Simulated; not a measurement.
# Two states of MnRh₂Pb

```yaml
crystal:
  lattice:
    - [4.71346, 0.00000, 0.00000]
    - [-0.21463, -6.18452, 0.00000]
    - [0.00000, 0.00000, 17.37845]
  atoms:
    - { symbol: Pb, position: [0.25569, 0.73152, 0.48911] }
    - { symbol: Mn, position: [0.23661, 0.24221, 0.48986] }
    - { symbol: Rh, position: [0.73279, 0.45642, 0.51089] }
    - { symbol: Rh, position: [0.76496, 0.99987, 0.49572] }
```

Single point with PBE, dipole correction along c with an applied field of -0.074 V/Å. Cutoff 420 eV, PAW datasets, 4×3×1 (shifted by 0.5, 0.5, 0 steps) k mesh, fermi-dirac filling (width 0.1 eV).

State A: Mn2 up, Rh3 up, Rh4 up (collinear spin). State B: no moments (no spin polarisation).

Question: Compare the two self-consistent states.

Answer: State A is lower by 605.4 meV an atom at zero smearing; in free energy at this smearing B lies +566.3 meV an atom from A.

| state | free energy (meV/atom) | largest moment in a small sphere (μB) | net moment (μB/cell) | gap on mesh (eV) | pressure (GPa) | largest force (eV/Å) |
| --- | --- | --- | --- | --- | --- | --- |
| A | 0.0 | 4.06 | 5.26 | metal | -2.2 | 0.46 |
| B | 566.3 | 0.00 | 0.00 | metal | -3.1 | 0.92 |

Origin: a slab in vacuum, so it need not be a known compound. Caveats: the exchange-correlation potential is rough where the density is thin; the k mesh is coarse if the cell is a metal; stress is the mean over slab and vacuum.

Of two timed runs behind this (inputs of 4 atoms), the shorter needed 58 s of wall time and the longer 88 s, on one thread (processor not recorded). The program was a development build.
